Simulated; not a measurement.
The elements of this relaxed trial crystal are hidden behind letters.

```
lattice vectors (Å)
   5.3104    0.0000    0.0000
  -2.6552    4.5990    0.0000
   0.0000    0.0000    5.6132
fractional positions
X 0.0000 0.0000 0.2500
X 0.0000 0.0000 0.7500
Z 0.6667 0.3333 0.2500
Z 0.3333 0.6667 0.7500
Q 0.5000 0.0000 0.0000
Q 0.5000 0.5000 0.0000
Q 0.0000 0.5000 0.0000
Q 0.5000 0.0000 0.5000
Q 0.5000 0.5000 0.5000
Q 0.0000 0.5000 0.5000
```

Level of theory: DFT PBE, scalar-relativistic, plane waves, PAW. Plane waves to 420 eV, a 12×12×8 mesh through Γ for the 10-atom cell and 0.10 eV Gaussian smearing; collinear spin.

```
Space group                                 : P6_3/mmc (No. 194)
Conventional cell                           : a = 5.310 Å, c = 5.613 Å
Volume per atom                             : 13.71 Å³
Density                                     : 3.32 g/cm³
Formation energy                            : +0.20 eV/atom
Gap on the 12×12×8 mesh of the 10-atom cell : 0 eV (a metal)
Net moment per atom                         : 0.22 μB
```

Energies are uncorrected and count from the elements' standard states at the same level.

Q: X is a d-block element of period 5, Z is a d-block element of period 4 and Q is an s-block element of period 1. Which elements are they?

A: X = Y, Z = Sc, Q = H, so the formula is YScH3. Density times volume gives a mean mass of 3.32 × 13.71/1.6605 = 27.4 u per atom, and this set has 27.4 u. Among the elements that the hints allow, only these give it. Y has 2 Y at 2.81 Å, 12 H at 3.00 Å and 3 Sc at 3.07 Å; Sc is surrounded by 6 H at 2.08 Å and 3 Y at 3.07 Å; around H lie 2 Sc at 2.08 Å, 6 H at 2.66–2.81 Å and 4 Y at 3.00 Å.

Another magnetic order may lie lower. A structure relaxed within its symmetry needn't be a true minimum.

Wall-clock times with 10 atoms in the input, where recorded: PBE single point (2 runs), 3.4 to 33 s each; PBE cell relaxation (3 runs), 17 s to 5.4 min each. They ran on one thread of Arm Neoverse V1. Launch command: `dft run input.yaml --threads 1 --pin off --max-ram 2560MiB --backend cpu --events-out ev --progress --plain --runs-dir out`. This isn't a like-for-like benchmark. The hosts were shared, and the program was a development build.
